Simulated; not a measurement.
Space group P-62m (No. 189). a = 7.822 Å, b = 7.822 Å, c = 7.994 Å, α = 90.00°, β = 90.00°, γ = 120.00°
```csv
atom,site,symmetry,x,y,z
Rb,3g,m2m,0.4439,0.0000,0.5000
Sr,3f,m2m,0.6857,0.0000,0.0000
Pb,2e,3.m,0.0000,0.0000,0.6967
```

Equation of state of this Rb3Sr3Pb2 structure (not necessarily the ground state), with shape and atoms relaxed at each volume where symmetry leaves them free. It has no gap at any of these volumes. Method: DFT PBE, scalar-relativistic, plane waves, PAW.

Cutoff 420 eV; k points 6×6×4 on the computed 8-atom cell (Γ-centred); Gaussian smearing, width 0.10 eV; no spin polarisation.

| V (Å³/atom) | E − E(largest V) (meV/atom) | P (GPa) |
| --- | --- | --- |
| 46.596 | 13.04 | 1.30 |
| 48.185 | 2.30 | 0.88 |
| 49.773 | -4.60 | 0.54 |
| 51.362 | -8.35 | 0.24 |
| 52.950 | -9.49 | 0.00 |
| 54.539 | -8.49 | -0.20 |
| 56.127 | -5.75 | -0.35 |
| 58.245 | 0.00 | -0.51 |

Fit a third-order Birch–Murnaghan equation, E = E0 + (9V0B0/16)·[(x − 1)³B0' + (x − 1)²(6 − 4x)] with x = (V0/V)^(2/3), to E(V).

V0 = 52.95 Å³/atom, B0 = 7 GPa, B0' = 5.7.

Spin-orbit coupling is left out, which matters for the bands of heavy elements.

The cell was found from a structure generator's guess, not taken from experiment.

Time and hardware: of two of the runs behind this (PBE cell relaxation; inputs of 8 atoms), the shorter took 66 s of wall time and the longer 6 min, on one thread of Arm Neoverse V2. Launch command: `dft run input.yaml --threads 1 --pin off --max-ram 2560MiB --backend cpu --events-out ev --progress --plain --runs-dir out`. The hosts were shared, so the times are rough. The program was a development build.
